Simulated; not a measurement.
# ThP: finding the volume of zero pressure, part 2 of 2

The cell of ThP is brought to zero pressure in steps from a wide start, first on a coarse mesh.

DFT r2SCAN, scalar-relativistic, plane waves, PAW. The steps go on from the part before.

## (7) Fine mesh, 25.26 Å³/atom

Contents of input.yaml:

```yaml
crystal:
  lattice:
    - [0.0, 2.9340979079, 2.9340979079]
    - [2.9340979079, 0.0, 2.9340979079]
    - [2.9340979079, 2.9340979079, 0.0]
  atoms:
    - { symbol: Th, position: [0.5, 0.5, 0.5] }
    - { symbol: P, position: [0.0, 0.0, 0.0] }
basis:
  ecutwfc: 500
kpoints:
  mp_grid: { grid: [12, 12, 12] }
hamiltonian:
  xc: r2scan
scf:
  occupations: { method: gaussian, width: 0.1 }
output:
  forces: true
  stress: true
  eigenvalues: true
```

The run is started by

```bash
$ dft run input.yaml --threads 2 --pin off --max-ram 5632MiB --backend cpu --events-out ev --progress --plain --runs-dir out
```

What it wrote:

```text
Warning: RAYON_NUM_THREADS=2 ignored (pool sized by the plan → 2); use --threads N
Engine: dft, aarch64-unknown-linux-gnu
Pseudopotentials: kind: paw
Pseudopotential: Th, paw, valence charge 12, recommended cutoff 500 eV (meta_gga), Th.paw
Pseudopotential: P, paw, valence charge 5, recommended cutoff 500 eV (meta_gga), P.paw
Functional definition: r2SCAN
  parameter k0 = 0.174
  parameter k1 = 0.065
  parameter a1 = 4.9479
  exchange = r2scan_x(k0 = k0, k1 = k1, a1 = a1)
  correlation = r2scan_c
Crystal: 2 atoms, lattice volume = 50.519 Å³
Basis set: ecut = 500 eV, 1243 PW (Γ), exchange–correlation on 128×128×128 points (64 copies of the dense FFT grid, shifted against one another)
Bands: 13, of which v1, the nominal top of the filled ones, is band 9 counted from 1 (8 counted from 0)
Symmetry: 48 space group operations
Space group: Fm-3m (ITA 225), of the structure as read, at distance tolerance 3.7e-5 Å
k-points: 72 of 1728
Non-local potential: Th, projectors of the file, l = 0: 3, l = 1: 2, l = 2: 2, l = 3: 3
Non-local potential: P, projectors of the file, l = 0: 2, l = 1: 2, l = 2: 2
PAW form: soft (Blöchl's): semilocal exchange-correlation on the pseudo side does not see the compensation charge
PAW frozen core: Th, regenerated for the run's functional (the file was generated under x = pbe(κ = 0.804, μ = 0.2195149727645171), c = pbe(β = 0.06672455060314922))
PAW frozen core: P, regenerated for the run's functional (the file was generated under x = pbe(κ = 0.804, μ = 0.2195149727645171), c = pbe(β = 0.06672455060314922))
PAW one-centre angular grid: Th, 974 points (default); XC on 160 Gauss nodes
PAW one-centre angular grid: P, 302 points (default); XC on 160 Gauss nodes
Initial density: superposition of atomic densities (neutral atoms: chi_scale 0, normalization atom), corrected by the library's trained network
Initial wavefunctions: pseudopotential atomic-orbital guess
Functional: x = r2scan, c = r2scan; τ floored in thin density (d = 2e-4 eV/Å³)
SCF iter   1: F=—  HF=-14007.163963 eV  |F-HF|=—  |Δ(HF+E_count)|=         —  Δρ=7.21e-3  dr2=4.75e-2  dr2_τ=1.34e-2  ethr=1.77e-3  ⟨swp⟩=5.7  Hψ=5055  notcnv=0
preconditioner: auto → Kerker (q_TF=auto, 2.275 Å⁻¹)  [metal: Δε(μ)=0.016 eV  Ē_g=12.051 eV  σ=0.100 eV  W_gap=0.09  n_scr=14 (ndim 8)  ℏωp=20.2 eV  f_vac=0.000  D(μ)=0.91/eV (n_scr^D=0)]
SCF iter   2: F=—  HF=-14007.209710 eV  |F-HF|=—  |Δ(HF+E_count)|=   4.57e-2  Δρ=4.05e-3  dr2=1.48e-2  dr2_τ=4.66e-4  ethr=2.80e-4  ⟨swp⟩=2.4  Hψ=2358  notcnv=0  defer=17
SCF iter   3: F=—  HF=-14007.207302 eV  |F-HF|=—  |Δ(HF+E_count)|=   2.41e-3  Δρ=7.57e-4  dr2=1.88e-4  dr2_τ=3.92e-5  ethr=8.68e-5  ⟨swp⟩=2.8  Hψ=1817  notcnv=0  defer=17
SCF iter   4: F=—  HF=-14007.207495 eV  |F-HF|=—  |Δ(HF+E_count)|=   1.93e-4  Δρ=3.02e-4  dr2=5.16e-5  dr2_τ=2.01e-6  ethr=1.10e-6  ⟨swp⟩=2.1  Hψ=1562  notcnv=0  defer=17
SCF iter   5: F=—  HF=-14007.207518 eV  |F-HF|=—  |Δ(HF+E_count)|=   2.28e-5  Δρ=7.44e-5  dr2=3.33e-6  dr2_τ=6.21e-8  ethr=3.03e-7  ⟨swp⟩=2.0  Hψ=1260  notcnv=0  defer=17
SCF iter   6: F=—  HF=-14007.207521 eV  |F-HF|=—  |Δ(HF+E_count)|=   3.23e-6  Δρ=2.18e-5  dr2=4.23e-7  dr2_τ=8.86e-9  ethr=1.96e-8  ⟨swp⟩=2.6  Hψ=1498  notcnv=0  defer=17
SCF iter   7: F=-14007.207521 eV  HF=-14007.207521 eV  |F-HF|=3.34e-8  |Δ(HF+E_count)|=   1.95e-7  Δρ=5.31e-6  dr2=1.78e-8  dr2_τ=8.62e-10  ethr=5.88e-10  ⟨swp⟩=8.5  Hψ=5099  notcnv=0
SCF 1 converged in 7 iterations: F = -14007.207521 eV  dr2 = 1.78e-8
SCF converged after 7 iterations
Free energy (F): -14007.207521 eV
Harris-Foulkes:  -14007.207521 eV  (|F-HF|=3.34e-8)
Internal energy: -14007.202792 eV  (E = F + TS)
E sigma→0 (E₀):  -14007.205157 eV
Entropy (-TS):   -0.004729 eV (-2.364 meV/atom)
Fermi energy:    13.126999 eV
--- Per-component energies (eV) ---
  E_band       = -11.784242
  E_kinetic    = 295.920130
  E_local      = -399.005611  (includes V_loc(G=0)·N_el)
  E_nonlocal   = 189.617240
  E_hartree    = 100.405380
  E_xc         = -432.303879
  E_vxc        = -261.434372  (∫ρ·V_xc dr)
  E_paw        = -12650.779977  (= ΣΔE_a)
  E_vpaw       = -50.199583  (= ΣTr[D̂ρ^β])
  E_aug_tail   = 0.000000  (compensation charges beyond the density's cutoff)
  E_vtau       = 12.508561  (kinetic-family band-sum trace: ∫τ·v_τ [+ j·A + Jᵃ·Aᵃ] dr)
  E_ewald      = -1111.113034
  E_core_change = 0.056957  (= ΣΔE_core)
  E_smearing   = -0.004729  (= −TS)
  E_closure    = -0.000000  (closes the sum)
  Σ components = -14007.207521   (vs F -14007.207521, Δ=0.00e0)
--- Forces (eV/Å), atoms counted from 1 ---
  atom   1  Th     0.00000000    -0.00000000    -0.00000000
  atom   2  P     -0.00000000     0.00000000    -0.00000000
  max |Σ_I F_I| component: 9.63e-30 eV/Å
--- Stress (GPa, compression-positive) ---
        0.000833       0.000000      -0.000000
        0.000000       0.000833       0.000000
        0.000000       0.000000       0.000833
  P = ⅓ Tr σ = 0.0008 GPa (0.008 kbar)
--- Band table (eV; the first three rows and the last of 72) ---
  k-point 0: bands = ["-27.7978", "-5.0972", "-5.0972", "-5.0972", "1.3780", "11.1341", "11.1341", "11.1341", "13.2852", "13.2852", "13.2852", "14.3316", "14.3316"]
  k-point 1: bands = ["-27.7949", "-5.1801", "-5.1022", "-5.1022", "1.5239", "10.7989", "10.9267", "10.9267", "13.2130", "13.3884", "13.3884", "14.5315", "14.5315"]
  k-point 2: bands = ["-27.7871", "-5.3930", "-5.1158", "-5.1158", "1.9181", "10.0391", "10.4760", "10.4760", "13.1608", "13.6629", "13.6629", "14.9263", "14.9263"]
  k-point 71: bands = ["-27.7414", "-5.6274", "-5.6274", "-5.4821", "2.5411", "9.1992", "10.5455", "10.5455", "13.7007", "13.7007", "15.3532", "15.3532", "15.4311"]
```

It took 3.7 s on 2 threads of Arm Neoverse V2, shared host; peak memory 0.51 GiB.

## (8) Pressure against volume

```tsv
mesh	volume (Å³/atom)	pressure (GPa)	gap on the mesh
6×6×6	25.968	-3.01	none (metal)
6×6×6	25.446	-0.82	none (metal)
6×6×6	25.266	0.00	none (metal)
12×12×12	25.266	-0.03	none (metal)
12×12×12	25.165	0.44	none (metal)
12×12×12	25.259	0.00	none (metal)
```

## (9) Results

The summary covers parts 1 to 2.

| quantity | value |
| --- | --- |
| relaxed cell (conventional) | a = 5.868 Å, b = 5.868 Å, c = 5.868 Å, α = 90.00°, β = 90.00°, γ = 90.00° |
| volume | 25.26 Å³/atom |
| pressure left | 0.00 GPa |
| gap on the mesh | none (metal) |

6 runs bring the pressure to 0.00 GPa, at 97 % of the first volume. The runs treat Th without spin-orbit coupling.
